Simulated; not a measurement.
The base level is DFT PBE, scalar-relativistic, plane waves, PAW. Cutoff 420 eV, Γ-centred meshes of about 0.25 Å⁻¹ or finer for metals and 0.3 Å⁻¹ for insulators (2π included), Gaussian smearing. No spin polarisation.

Structures of Rb4CdS3, relaxed with PBE:

A.

```
Rb Cd S
1.0
     4.69222    2.70906    5.15175
    -4.69222    2.70906    5.15175
     0.00000   -5.41811    5.15175
Rb Cd S
4 1 3
Cartesian
  -2.5340 1.4630 8.1827
  0.0000 -2.9261 8.1827
  2.5340 1.4630 8.1827
  0.0000 0.0000 5.9625
  0.0000 0.0000 14.9920
  -2.5160 1.4526 4.8475
  0.0000 -2.9052 4.8475
  2.5160 1.4526 4.8475
```

B.

```
Rb Cd S
1.0
     6.40876    0.00000    0.00000
     0.00000    6.40876    0.00000
     0.00000    0.00000   10.73000
Rb Cd S
4 1 3
Direct
  0.00000 0.50000 0.81886
  0.50000 0.00000 0.81886
  0.00000 0.50000 0.18114
  0.50000 0.00000 0.18114
  0.50000 0.50000 0.00000
  0.50000 0.50000 0.78109
  0.50000 0.50000 0.21891
  0.00000 0.00000 0.00000
```

C.

```
Rb Cd S
1.0
    -3.23645    3.23645    7.60854
     3.23645   -3.23645    7.60854
     3.23645    3.23645   -7.60854
Rb Cd S
4 1 3
Direct
  0.50000 0.00000 0.50000
  0.00000 0.50000 0.50000
  0.75000 0.25000 0.50000
  0.25000 0.75000 0.50000
  0.50000 0.50000 0.00000
  0.34651 0.34651 0.00000
  0.65349 0.65349 0.00000
  0.00000 0.00000 0.00000
```

With PBE the energies per atom relative to A are: B −62 meV, C +21 meV.

Problem. Does r2SCAN, as single points on these cells at 500 eV, keep the order?

Solution. Two of them come within 10 meV/atom on cells that aren't relaxed at this level, so their order isn't resolved.

```csv
cell,group,"coarse PBE screen (meV/atom, to 10)","PBE, fine mesh (meV/atom)",r2SCAN at the PBE cell (meV/atom),r2SCAN pressure (GPa),gap PBE (eV),gap r2SCAN (eV)
A,R3m,0,0,0,-0.3,1.17,1.61
B,P4/mmm,-50,-62,-66,-0.3,1.18,1.62
C,I4/mmm,20,21,-2,-0.7,0.71,1.10
```

Energies count from A, gaps are read on the mesh, and pressure is positive in compression.

Weakly bound directions are ill-defined at this level, which has no dispersion term (P4/mmm), and this can change margins and order among such cells. Kohn–Sham gaps at this level usually fall short of measured ones. With atoms moved at random, B (by 114 meV/atom) fell into a lower structure. A and C had no clear such test and can be saddle points.

Wall-clock times, where recorded: r2SCAN single point (3 runs, 8 atoms), 81 s to 3.1 min each on one thread; PBE cell relaxation (3 runs, 8 atoms), 2 to 9 min each on one thread; PBE phonon run, 17 min on 3 threads. They ran on Intel Xeon at 2.5 GHz (Skylake/Cascade Lake). Launch command of the longest: `dft run input.yaml --threads 3 --pin off --max-ram 7680MiB --backend cpu --events-out ev --progress --plain --runs-dir out`. The times give a sense of scale, and aren't a controlled comparison. The hosts were shared with other jobs. The program was a development build.
